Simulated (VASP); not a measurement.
# B (Pm-3m) in VASP: single point with PBE

Aim: the single point of B with PBE.

Everything below comes from runs of VASP 6.6.1. Logs are shortened: lines on timing, memory, paths and dates and some standing lists are left out, and cuts for length are marked.

**1. The crystal as given**

The structure is cubic, space group Pm-3m (No. 221). The conventional cell has a = 1.886 Å, b = 1.886 Å, c = 1.886 Å, α = 90.00°, β = 90.00°, γ = 90.00°. Around B (site symmetry m-3m) lie 6 B at 1.89 Å.

This isn't the form of B at room conditions, which is rhombohedral.

**2. Single point, PBE**

File INCAR:

```
SYSTEM = B
PREC = Accurate
ENCUT = 520
EDIFF = 1E-6
ISMEAR = -1
SIGMA = 0.05
LREAL = .FALSE.
LASPH = .TRUE.
NELM = 100
ALGO = Normal
ISIF = 2
LWAVE = .FALSE.
LCHARG = .FALSE.
GGA = PE
NBANDS = 8
```

File KPOINTS:

```
Automatic mesh
0
G
  25 25 25
  0 0 0
```

File POSCAR:

```
B
1.0
    1.8855081809      0.0000000000      0.0000000000
    0.0000000000      1.8855081809      0.0000000000
    0.0000000000      0.0000000000      1.8855081809
B
1
Direct
    0.0000000000      0.0000000000      0.0000000000
```

Potentials or basis: VASP PAW PBE potentials, release 64 (B).

Launch:

```sh
cat potpaw_PBE.64/B/POTCAR > POTCAR
mpirun -np 1 vasp_std > vasp.out
```

OUTCAR:

```text
SYSTEM = B
   PREC = Accurate
   ENCUT = 520
   EDIFF = 1E-6
   ISMEAR = -1
   LREAL = .FALSE.
   LASPH = .TRUE.
   NELM = 100
   ISIF = 2
   GGA = PE

 ion  position               nearest neighbor table
   1  0.000  0.000  0.000-

  LATTYP: Found a simple cubic cell.
 ALAT       =     1.8855081809

  Lattice vectors:

 A1 = (   1.8855081809,   0.0000000000,   0.0000000000)
 A2 = (   0.0000000000,   1.8855081809,   0.0000000000)
 A3 = (   0.0000000000,   0.0000000000,   1.8855081809)

Analysis of symmetry for initial positions (statically):
=====================================================================
 Subroutine PRICEL returns:
 Original cell was already a primitive cell.

 Routine SETGRP: Setting up the symmetry group for a
 simple cubic supercell.

 Subroutine GETGRP returns: Found 48 space group operations
 (whereof 48 operations were pure point group operations)
 out of a pool of 48 trial point group operations.

The static configuration has the point symmetry O_h .

Analysis of symmetry for dynamics (positions and initial velocities):
=====================================================================
 Subroutine PRICEL returns:
 Original cell was already a primitive cell.

 Routine SETGRP: Setting up the symmetry group for a
 simple cubic supercell.

 Subroutine GETGRP returns: Found 48 space group operations
 (whereof 48 operations were pure point group operations)
 out of a pool of 48 trial point group operations.

The dynamic configuration has the point symmetry O_h .

 Subroutine INISYM returns: Found 48 space group operations
 (whereof 48 operations are pure point group operations),
 and found     1 'primitive' translations

----------------------------------------------------------------------------------------

                                     Primitive cell

  volume of cell :       6.7032

  direct lattice vectors                    reciprocal lattice vectors
     1.885508181  0.000000000  0.000000000     0.530360998  0.000000000  0.000000000
     0.000000000  1.885508181  0.000000000     0.000000000  0.530360998  0.000000000
     0.000000000  0.000000000  1.885508181     0.000000000  0.000000000  0.530360998

  length of vectors
     1.885508181  1.885508181  1.885508181     0.530360998  0.530360998  0.530360998

  position of ions in fractional coordinates (direct lattice)
     0.000000000  0.000000000  0.000000000

  ion indices of the primitive-cell ions
   primitive index   ion index
                 1           1

----------------------------------------------------------------------------------------

 KPOINTS: Automatic mesh

Automatic generation of k-mesh.
 Grid dimensions read from file:
 generate k-points for:   25   25   25

 Generating k-lattice:

  Cartesian coordinates                     Fractional coordinates (reciprocal lattice)
     0.021214440  0.000000000  0.000000000     0.040000000  0.000000000  0.000000000
     0.000000000  0.021214440  0.000000000     0.000000000  0.040000000  0.000000000
     0.000000000  0.000000000  0.021214440     0.000000000  0.000000000  0.040000000

  Length of vectors
     0.021214440  0.021214440  0.021214440

  Shift w.r.t. Gamma in fractional coordinates (k-lattice)
     0.000000000  0.000000000  0.000000000

 Subroutine IBZKPT returns following result:
 ===========================================

 Found    455 irreducible k-points:

 Following reciprocal coordinates:
            Coordinates               Weight
  0.000000  0.000000  0.000000      1.000000
  0.040000  0.000000  0.000000      6.000000
  0.080000  0.000000  0.000000      6.000000
  0.120000  0.000000  0.000000      6.000000
  0.160000  0.000000  0.000000      6.000000
  0.200000  0.000000  0.000000      6.000000
[... 16 lines left out ...]
  0.400000  0.040000  0.000000     24.000000
  0.440000  0.040000  0.000000     24.000000
 [... further k-points ...]
   k-points           NKPTS =    455   k-points in BZ     NKDIM =    455   number of bands    NBANDS=      8
   number of dos      NEDOS =    301   number of ions     NIONS =      1
   total plane-waves  NPLWV =   2744
   dimension x,y,z NGX =    14 NGY =   14 NGZ =   14
   dimension x,y,z NGXF=    28 NGYF=   28 NGZF=   28
   ions per type =               1
   NGX,Y,Z   is equivalent  to a cutoff of  12.34, 12.34, 12.34 a.u.
   NGXF,Y,Z  is equivalent  to a cutoff of  24.69, 24.69, 24.69 a.u.
 SYSTEM =  B
   PREC   = accura    normal or accurate (medium, high low for compatibility)
   ISTART =      0    job   : 0-new  1-cont  2-samecut
   ICHARG =      2    charge: 1-file 2-atom 10-const
   ISPIN  =      1    spin polarized calculation?
   LNONCOLLINEAR =      F non collinear calculations
   LSORBIT =      F    spin-orbit coupling
   LASPH  =      T    aspherical Exc in radial PAW
   ENCUT  =  520.0 eV  38.22 Ry    6.18 a.u.   3.51  3.51  3.51*2*pi/ulx,y,z
   NELM   =    100;   NELMIN=  2; NELMDL= -5     # of ELM steps
   EDIFF  = 0.1E-05   stopping-criterion for ELM
   LREAL  =      F    real-space projection
   EDIFFG = 0.1E-04   stopping-criterion for IOM
   NSW    =      0    number of steps for IOM
   IBRION =     -1    ionic relax: 0-MD 1-quasi-New 2-CG
   NFREE  =      0    steps in history (QN), initial steepest desc. (CG)
   ISIF   =      2    stress and relaxation
   ISYM   =      2    0-nonsym 1-usesym 2-fastsym
   POTIM  = 0.5000    time-step for ionic-motion
   TEBEG  =    0.0;   TEEND  =   0.0 temperature during run
   PSTRESS=    0.0 pullay stress
   NELECT =       3.0000    total number of electrons
   NUPDOWN=      -1.0000    fix difference up-down
   EMIN   =  10.00;   EMAX   =-10.00  energy-range for DOS
   EFERMI =   0.00;   METHOD = LEGACY
   ISMEAR =    -1;   SIGMA  =   0.05  broadening in eV -4-tet -1-fermi 0-gaus
   EFERMI_NEDOS =   21; number of points for ismear=-14 and -15
   IALGO  =     38    algorithm
   IMIX   =      4    mixing-type and parameters
     AMIX     =   0.40;   BMIX     =  1.00
     AMIX_MAG =   1.60;   BMIX_MAG =  1.00
  volume/ion in A,a.u.               =       6.70        45.24
  Fermi-wavevector in a.u.,A,eV,Ry     =   1.252238  2.366386 21.335291  1.568100
  Thomas-Fermi vector in A             =   2.386148
   LORBIT       =      0    0 simple, 1 ext, 2 COOP (PROOUT), +10 PAW based schemes
   GGA     = PE    functional components
   LHFCALC =     F    Hartree Fock is set to
   AEXX    =    0.0000 exact exchange contribution
   IVDW    =     0    specifies the selected vdW correction
   LEPSILON=     F    determine dielectric tensor
   LRPA    =     F    only Hartree local field effects (RPA)
 non-spin polarized calculation
  energy-cutoff  :      520.00
  volume of cell :        6.70
 maximum number of plane-waves:       191
 NGX is ok and might be reduce to    14
   NGX =  7   NGY =  7   NGZ =  7

 number of electron       3.0000000 magnetization

 Free energy of the ion-electron system (eV)
  ---------------------------------------------------
  ext. energy  EPLUGINS =         0.00000000
  ---------------------------------------------------
  free energy    TOTEN  =        -5.61021793 eV

  energy without entropy =       -5.60776515  energy(sigma->0) =       -5.60899154

 E-fermi :   7.0287     XC(G=0): -12.3782

 val. band max:        7.0253764146   @ k =   0.3200   0.0400   0.0000
 cond. band min:       7.0500827188   @ k =   0.4800   0.4000   0.2800
 fundamental gap:      0.0247063041
 Fermi energy:         7.0286742704

 k-point     1 :       0.0000    0.0000    0.0000
  band No.  band energies     occupation
      1      -8.7564      2.00000
      2      20.6232      0.00000
      3      20.6232      0.00000
      4      20.6232      0.00000
      5      31.0546      0.00000
      6      31.0546      0.00000
      7      40.1192      0.00000
      8      60.3232      0.00000

 k-point     2 :       0.0400    0.0000    0.0000
  band No.  band energies     occupation
      1      -8.7020      2.00000
      2      20.0284      0.00000
      3      20.6689      0.00000
      4      20.6689      0.00000
      5      31.1182      0.00000
      6      31.7108      0.00000
      7      40.0878      0.00000
      8      59.8791      0.00000

 k-point     3 :       0.0800    0.0000    0.0000
  band No.  band energies     occupation
      1      -8.5388      2.00000
      2      18.5657      0.00000
      3      20.8048      0.00000
      4      20.8048      0.00000
      5      31.3085      0.00000
      6      33.3424      0.00000
      7      40.0058      0.00000
      8      58.6469      0.00000

 k-point     4 :       0.1200    0.0000    0.0000
  band No.  band energies     occupation
      1      -8.2670      2.00000
      2      16.7069      0.00000
      3      21.0276      0.00000
      4      21.0276      0.00000
      5      31.6246      0.00000
      6      35.4104      0.00000
      7      39.9305      0.00000
      8      56.8888      0.00000

 k-point     5 :       0.1600    0.0000    0.0000
  band No.  band energies     occupation
      1      -7.8870      2.00000
      2      14.7116      0.00000
      3      21.3312      0.00000
      4      21.3312      0.00000
      5      32.0645      0.00000
      6      37.3740      0.00000
      7      40.1219      0.00000
      8      54.8845      0.00000
[... 177 lines left out ...]
 k-point    22 :       0.3600    0.0400    0.0000
  band No.  band energies     occupation
      1      -4.3408      2.00000
      2       5.3001      2.00000
      3      23.1801      0.00000
      4      23.6172      0.00000
      5      36.3039      0.00000
      6      37.0181      0.00000
      7      45.3648      0.00000
      8      45.9172      0.00000

 k-point    23 :       0.4000    0.0400    0.0000
  band No.  band energies     occupation
      1      -3.3470      2.00000
      2       3.6867      2.00000
      3      23.6184      0.00000
      4      24.0302      0.00000
      5      36.6759      0.00000
      6      37.2501      0.00000
      7      44.2018      0.00000
      8      44.7782      0.00000

 k-point    24 :       0.4400    0.0400    0.0000
  band No.  band energies     occupation
      1      -2.2945      2.00000
      2       2.2194      2.00000
      3      23.9509      0.00000
      4      24.3408      0.00000
      5      36.4267      0.00000
      6      38.1014      0.00000
      7      43.3034      0.00000
      8      43.9803      0.00000

 [... further k-points ...]

------------------------ aborting loop because EDIFF is reached ----------------------------------------

  FORCE on cell =-STRESS in cart. coord.  units (eV):
  Direction    XX          YY          ZZ          XY          YZ          ZX
  --------------------------------------------------------------------------------------
  -------------------------------------------------------------------------------------
  Total       -0.0100747     -0.0100747     -0.0100747      0.0000000     -0.0000000      0.0000000
  in kB       -2.4080153     -2.4080153     -2.4080153      0.0000000     -0.0000000      0.0000000
  external PRESSURE =      -2.4080153 kB  Pullay stress =       0.0000000 kB

 VOLUME and BASIS-vectors are now :
 -----------------------------------------------------------------------------
  energy-cutoff  :      520.00
  volume of cell :        6.70
      direct lattice vectors                 reciprocal lattice vectors
     1.885508181  0.000000000  0.000000000     0.530360998  0.000000000  0.000000000
     0.000000000  1.885508181  0.000000000     0.000000000  0.530360998  0.000000000
     0.000000000  0.000000000  1.885508181     0.000000000  0.000000000  0.530360998

 POSITION                                       TOTAL-FORCE (eV/Angst)
 -----------------------------------------------------------------------------------
      0.00000      0.00000      0.00000         0.000000      0.000000      0.000000
 -----------------------------------------------------------------------------------
    total drift:                                0.000000      0.000000     -0.000000

  FREE ENERGIE OF THE ION-ELECTRON SYSTEM (eV)
  ---------------------------------------------------
  free  energy   TOTEN  =        -5.6102179312 eV

  energy  without entropy=       -5.6077651535  energy(sigma->0) =       -5.60899154
```

It used 4.1 s of CPU time on 1 thread of Intel(R) Xeon(R) Platinum 8559C (Emerald Rapids), on a shared host, which was overloaded at the time.

What came out:

```
Free energy            : -5.6102 eV
Pressure               : -0.2 GPa
Band gap on the k mesh : none (metal or under the smearing width)
```
